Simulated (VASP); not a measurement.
# MoS₂: transport in the constant relaxation-time approximation, by functional

MoS₂, R3m (no. 160), 3 atoms in the cell.

| Functional | Electron mobility at 300 K (cm^2/(V s)) | Hole mobility at 300 K (cm^2/(V s)) | Electrons less holes for that mobility (10^18 cm^-3) | Holes less electrons for that mobility (10^18 cm^-3) | Seebeck coefficient under electron doping at 300 K (uV/K) | Time (s) |
|---|---|---|---|---|---|---|
| PBE | 36 | 28 | 10.00 | 10.00 | -447 | 1911 |
| PBEsol | 32 | 28 | 10.00 | 10.00 | -452 | 1595 |
| LDA | 30 | 28 | 10.00 | 10.00 | -446 | 1662 |

Limits: Conductivity, mobility and heat conductivity scale with the typed relaxation time, here the same at all temperatures, so the change of scattering with temperature is missing; convergence in the dense mesh isn't shown: a finer one can change the values by tens of percent, and electrons in a sharp valley severalfold.

## Input of the first row

INCAR:
```
PREC = Accurate
ENCUT = 340
EDIFF = 1E-8
LREAL = F
LASPH = T
LWAVE = F
LCHARG = F
ALGO = Normal
NELM = 100
ISMEAR = 0
SIGMA = 0.01
EFERMI = MIDGAP
GGA = PE
ELPH_MODE = TRANSPORT
ELPH_SCATTERING_APPROX = CRTA
TRANSPORT_RELAXATION_TIME = 1E-14
ELPH_ISMEAR = -24
ELPH_SELFEN_TEMPS = 300 500 700 900
ELPH_SELFEN_CARRIER_DEN = -1e21 -1e20 -1e19 1e19 1e20 1e21
TRANSPORT_NEDOS = 2001
ELPH_FERMI_NEDOS = 2001
KPAR = 4
```

KPOINTS:
```
k-points
0
Gamma
  7 7 7
```

KPOINTS_ELPH:
```
Automatic mesh
0
Gamma
  43 43 43
  0 0 0
```

POSCAR:
```
MoS2
1.0
    1.5800000000      0.9122134253      6.1500000000
   -1.5800000000      0.9122134253      6.1500000000
    0.0000000000     -1.8244268506      6.1500000000
Mo S
1 2
Direct
    0.0000000000      0.0000000000      0.0000000000
    0.4170000000      0.4170000000      0.4170000000
    0.2500000000      0.2500000000      0.2500000000
```

Commands:
```
cat potpaw_PBE.64/Mo_sv/POTCAR potpaw_PBE.64/S/POTCAR > POTCAR
mpirun -np 4 vasp_std > vasp.out
```

Changes of the last row against the first:
```
- GGA = PE
+ GGA = CA
- cat potpaw_PBE.64/Mo_sv/POTCAR potpaw_PBE.64/S/POTCAR > POTCAR
+ cat potpaw_LDA.64/Mo_sv/POTCAR potpaw_LDA.64/S/POTCAR > POTCAR
```

VASP 6.6.1 took 1911 s on 4 cores (Intel Xeon Platinum 8259CL @ 2.50GHz (Skylake/Cascade Lake)), a shared host.
